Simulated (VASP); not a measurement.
# A VASP study of GaAs (PBE): structure first, properties next, part 5 of 6

What structure and properties does PBE give GaAs, and how near are they to the measured ones? The start is a cell from a database of measured crystal structures.

VASP 6.6.1, plane waves and PAW; the level of theory is named at each step.

Still holding for the runs below: Spin-orbit coupling is off here; it would split degenerate levels, and it lifts a valence top of As p states by about 0.1 eV.

So far, gap on the k-mesh (eV): step 2 (full relaxation (PBE)) 0.160; step 6 (density of states (PBE)) 0.163; step 7 (vibrations at Γ (PBE)) 0.163; step 8 (optical spectrum (PBE)) 0.163; step 10 (starting orbitals for the hybrid) 0.149.

### Step 11. Bands along the symmetry lines (HSE06)

This step: HSE06; plane waves and PAW (Ga_d, As) (VASP 6.6.1).

HSE06 mixes in a quarter of exact exchange at short range, at far higher cost; in semiconductors this cures much of the gap error, while metals seldom gain.

File INCAR:

```
SYSTEM = GaAs
PREC = Accurate
ENCUT = 400
EDIFF = 1E-06
NELM = 100
ISMEAR = 0
SIGMA = 0.05
LREAL = .FALSE.
ALGO = Normal
LHFCALC = .TRUE.
AEXX = 0.25
GGA = PE
HFSCREEN = 0.2
LASPH = .TRUE.
NBANDS = 15
PRECFOCK = Fast
LORBIT = 11
LWAVE = .FALSE.
LCHARG = .FALSE.
KPAR = 2
```

File POSCAR:

```
GaAs
1.0
    0.0000000000      2.8722583366      2.8722583366
    2.8722583366      0.0000000000      2.8722583366
    2.8722583366      2.8722583366      0.0000000000
Ga As
1 1
Direct
    0.0000000000      0.0000000000      0.0000000000
    0.2500000000      0.2500000000      0.2500000000
```

File KPOINTS:

```
Automatic mesh
0
Gamma
4 4 4
0 0 0
```

File KPOINTS_OPT:

```
Line mode
6
Line-mode
Reciprocal
  0.00000000   0.00000000   0.00000000 GAMMA
  0.50000000   0.00000000   0.50000000 X

  0.50000000   0.00000000   0.50000000 X
  0.50000000   0.25000000   0.75000000 W

  0.50000000   0.25000000   0.75000000 W
  0.37500000   0.37500000   0.75000000 K

  0.37500000   0.37500000   0.75000000 K
  0.00000000   0.00000000   0.00000000 GAMMA

  0.00000000   0.00000000   0.00000000 GAMMA
  0.50000000   0.50000000   0.50000000 L

  0.50000000   0.50000000   0.50000000 L
  0.62500000   0.25000000   0.62500000 U

  0.62500000   0.25000000   0.62500000 U
  0.50000000   0.25000000   0.75000000 W

  0.50000000   0.25000000   0.75000000 W
  0.50000000   0.50000000   0.50000000 L

  0.50000000   0.50000000   0.50000000 L
  0.37500000   0.37500000   0.75000000 K

  0.62500000   0.25000000   0.62500000 U
  0.50000000   0.00000000   0.50000000 X
```

PAW data sets: Ga_d and As (PBE family, release 64).

The WAVECAR or CHGCAR of an earlier step is read.

Run with:

```console
> mpirun -np 2 vasp_std
```

Output:

```text
[banner, memory and clock lines left out]
running    2 mpi-ranks, on    1 nodes
 distrk:  each k-point on    1 cores,    2 groups
 distr:  one band on    1 cores,    1 groups

 POSCAR found type information on POSCAR GaAs
 POSCAR found :  2 types and       2 ions
 LDA part: xc-table for (Slater+PW92), standard interpolation
 found WAVECAR, reading the header
 POSCAR, INCAR and KPOINTS ok, starting setup
 FFT: planning ... GRIDC
 FFT: planning ... GRID_SOFT
 FFT: planning ... GRID
 reading WAVECAR
 the WAVECAR file was read successfully
 initial charge from wavefunction
 entering main loop
       N       E                     dE             d eps       ncg     rms          rms(c)
DAV:   1    -0.973706147967E+01   -0.97371E+01   -0.72418E-01   367   0.156E+01    0.217E+00
DAV:   2    -0.973466664441E+01    0.23948E-02   -0.48738E-02   328   0.334E+00    0.147E+00
DAV:   3    -0.973242536966E+01    0.22413E-02   -0.52772E-03   324   0.119E+00    0.871E-01
DAV:   4    -0.973184884897E+01    0.57652E-03   -0.74814E-04   318   0.305E-01    0.493E-01
DAV:   5    -0.973168808778E+01    0.16076E-03   -0.14097E-04   275   0.968E-02    0.282E-01
DAV:   6    -0.973164218395E+01    0.45904E-04   -0.29647E-05   289   0.468E-02    0.159E-01
DAV:   7    -0.973162618536E+01    0.15999E-04   -0.62544E-06   303   0.228E-02    0.885E-02
DAV:   8    -0.973162074452E+01    0.54408E-05   -0.20606E-06   289   0.112E-02    0.485E-02
DAV:   9    -0.973161897270E+01    0.17718E-05   -0.68651E-07   183   0.571E-03    0.269E-02
DAV:  10    -0.973161847632E+01    0.49638E-06   -0.35949E-07   190   0.440E-03
   1 F= -.97316185E+01 E0= -.97316185E+01  d E =-.380789E-13
 Start KPOINTS_OPT (optional k-point list driver)
k-point batch [1-8\60]
       N       E                     dE             ncg
DAV:   1    -0.420911936512E+03   -0.33128E+04      240
DAV:   2    -0.120739837795E+04   -0.78649E+03      247
DAV:   3    -0.126782655352E+04   -0.60428E+02      282
DAV:   4    -0.126937500041E+04   -0.15484E+01      332
DAV:   5    -0.126939315738E+04   -0.18157E-01      324
DAV:   6    -0.126939353203E+04   -0.37465E-03      366
DAV:   7    -0.126939353537E+04   -0.33383E-05      271
DAV:   8    -0.126939353544E+04   -0.66363E-07      267
[...]
k-point batch [57-60\60]
       N       E                     dE             ncg
DAV:   1     0.205969799049E+04   -0.25244E+04      120
DAV:   2     0.169098165835E+04   -0.36872E+03      141
DAV:   3     0.166716143958E+04   -0.23820E+02      141
DAV:   4     0.166664705003E+04   -0.51439E+00      155
DAV:   5     0.166663857439E+04   -0.84756E-02      162
DAV:   6     0.166663823648E+04   -0.33790E-03      186
DAV:   7     0.166663823092E+04   -0.55655E-05      162
DAV:   8     0.166663823072E+04   -0.19261E-06      152
```

The job ended after 5 min (2 MPI ranks of Intel Xeon Platinum 8488C (Sapphire Rapids), shared host; peak memory 0.49 GiB; 10 min of CPU time).

From OUTCAR (step 11):

```text
   k-points           NKPTS =      8   k-points in BZ     NKDIM =     64   number of bands    NBANDS=     15

   NELECT =      18.0000    total number of electrons

  exchange ACFDT corr.  =         0.00000000  see jH, gK, PRB 81, 115126

 E-fermi :   3.3271

 k-point     1 :       0.0000    0.0000    0.0000
  band No.  band energies     occupation
    ...
      5     -14.1905      2.00000
      6     -10.5073      2.00000
      7       3.0807      2.00000
      8       3.0808      2.00000
      9       3.0808      2.00000
     10       4.1628      0.00000
     11       7.6236      0.00000
     12       7.6236      0.00000
     13       7.6236      0.00000
     14      11.5291      0.00000
    ...

 POSITION                                       TOTAL-FORCE (eV/Angst)
 -----------------------------------------------------------------------------------
      0.00000      0.00000      0.00000         0.000000      0.000000      0.000000
      1.43613      1.43613      1.43613        -0.000000     -0.000000     -0.000000
 -----------------------------------------------------------------------------------
    total drift:                                0.000019     -0.000010      0.000012

  FREE ENERGIE OF THE ION-ELECTRON SYSTEM (eV)
  ---------------------------------------------------
  free  energy   TOTEN  =        -9.7316184763 eV

  energy  without entropy=       -9.7316184763  energy(sigma->0) =       -9.73161848

[... 7 parts as in an earlier step ...]

[... 9 further parts left out ...]
```

The k-mesh is coarse for exact exchange; levels may shift by about 0.1 eV on a finer one. The PAW data sets were made with PBE, which is usual practice but a small mismatch for other functionals.

Numbers from this step:

- SCF cycles: 10
- free energy (TOTEN): -9.732 eV
- Fermi energy: 3.327 eV
- least gap on mesh and path: 1.082 eV
- least direct gap on mesh and path: 1.082 eV

The electronic bands at the labelled points (eV, zero at the valence-band top; v1 is the highest filled band, c1 the lowest empty one):

| point | v3 | v2 | v1 | c1 | c2 | c3 | c4 |
| --- | --- | --- | --- | --- | --- | --- | --- |
| Γ | 0.00 | 0.00 | 0.00 | 1.08 | 4.54 | 4.54 | 4.54 |
| 0.40 of the way | -3.36 | -1.28 | -1.28 | 3.07 | 3.96 | 6.61 | 6.61 |
| X | -7.14 | -2.73 | -2.73 | 2.19 | 2.39 | 11.14 | 11.14 |
| 0.40 of the way | -7.08 | -3.05 | -2.97 | 2.92 | 3.13 | 9.64 | 9.79 |
| W | -6.95 | -3.58 | -3.35 | 5.41 | 5.45 | 6.25 | 6.86 |
| 0.40 of the way | -6.94 | -3.75 | -2.95 | 4.05 | 5.51 | 7.16 | 7.62 |
| K | -6.94 | -3.90 | -2.29 | 2.70 | 5.42 | 8.84 | 8.98 |
| 0.40 of the way | -5.49 | -3.03 | -0.99 | 3.49 | 6.06 | 6.15 | 6.44 |
| Γ | 0.00 | 0.00 | 0.00 | 1.08 | 4.54 | 4.54 | 4.54 |
| 0.40 of the way | -3.37 | -0.49 | -0.49 | 2.24 | 5.24 | 5.24 | 5.89 |
| L | -6.92 | -1.16 | -1.16 | 1.66 | 5.46 | 5.46 | 8.63 |
| 0.60 of the way | -6.78 | -3.40 | -1.79 | 3.10 | 5.87 | 7.17 | 7.98 |
| U | -6.94 | -3.90 | -2.29 | 2.70 | 5.42 | 8.84 | 8.98 |
| 0.60 of the way | -6.94 | -3.75 | -2.95 | 4.05 | 5.51 | 7.16 | 7.62 |
| W | -6.95 | -3.58 | -3.35 | 5.41 | 5.45 | 6.25 | 6.86 |
| 0.60 of the way | -6.81 | -2.82 | -1.67 | 3.30 | 4.98 | 6.69 | 8.74 |
| L | -6.92 | -1.16 | -1.16 | 1.66 | 5.46 | 5.46 | 8.63 |
| 0.40 of the way | -6.83 | -2.58 | -1.49 | 2.92 | 5.23 | 6.29 | 8.80 |
| K | -6.94 | -3.90 | -2.29 | 2.70 | 5.42 | 8.84 | 8.98 |
| jump to U | -6.94 | -3.90 | -2.29 | 2.70 | 5.42 | 8.84 | 8.98 |
| 0.60 of the way | -7.11 | -3.08 | -2.65 | 2.34 | 2.97 | 10.39 | 10.61 |
| X | -7.14 | -2.73 | -2.73 | 2.19 | 2.39 | 11.14 | 11.14 |

Of the projections kept (Ga, As), the largest for each band there; the rest of the weight can lie on other orbitals:

| point | v3 | v2 | v1 | c1 | c2 | c3 | c4 |
| --- | --- | --- | --- | --- | --- | --- | --- |
| Γ | As 0.75 | As 0.75 | As 0.75 | Ga 0.54 | Ga 0.79 | Ga 0.79 | Ga 0.79 |
| X | Ga 0.74 | As 0.62 | As 0.62 | Ga 0.64 | Ga 0.63 | Ga 0.57 | Ga 0.57 |
| W | Ga 0.75 | As 0.64 | As 0.58 | As 0.55 | As 0.72 | Ga 0.72 | Ga 0.74 |
| K | Ga 0.73 | As 0.61 | As 0.63 | Ga 0.63 | As 0.54 | Ga 0.59 | Ga 0.56 |
| Γ | As 0.75 | As 0.75 | As 0.75 | Ga 0.54 | Ga 0.79 | Ga 0.79 | Ga 0.79 |
| L | Ga 0.62 | As 0.67 | As 0.67 | Ga 0.63 | Ga 0.68 | Ga 0.68 | As 0.58 |

The electronic bands as a text plot (rows in eV, shown from -7.1 to 4.5 only):

```
    4.3 |+                       ++                 +         +
    3.8 | +++++     +  +
    3.3 |          +      ++++++             +  +    ++    +
    2.8 |   +  ++  +    ++                  + ++          + ++ +
    2.4 | ++ ++++++             +    +     +           + +    +++
    1.9 |                          ++ +++++             +
    1.4 |
    0.9 |+                       ++
    0.4 |
   -0.1 |*                      *****
   -0.6 | **                  ***    *
   -1.1 |   *               **        ******           ***
   -1.5 | **              **  **   **      **        *** **
   -2.0 |    **                 *            **     *      **
   -2.5 |      ***      **                  *  **         *  ****
   -3.0 |         *** **    **                   * * **        **
   -3.5 |   *       ***              *       *   ** *      *  *
   -4.0 |              *****  **              ***  *        **
   -4.5 |
   -5.0 |    **                       **
   -5.4 |                   **
   -5.9 |
   -6.4 |      **         **            *
   -6.9 |        *********               ************************
         Γ       X    W  K        Γ      L     U  W     L   K|U X
```

The gap moves by +0.92 eV against PBE, which ran on another mesh.

(Continued in part 6 of 6.)

[Lines on the potential files, build, host, timing and source positions are cut from VASP's logs without a mark.]

[Logs are printed without paths, hosts, clocks, repeated set-up lines and the standing remarks that a program may print on its own settings, such as how far it seeks lower states.]

[Hosts, paths, dates, database ids (printed as entryN), source tags and the programs' standing remarks are cut or masked in the printed files.]

[A measured line is paired with the nearest computed mode of its activity, which favours agreement.]

[In band tables of VASP the shares of atoms and orbitals are scaled to a sum of 1 inside the atoms' spheres.]
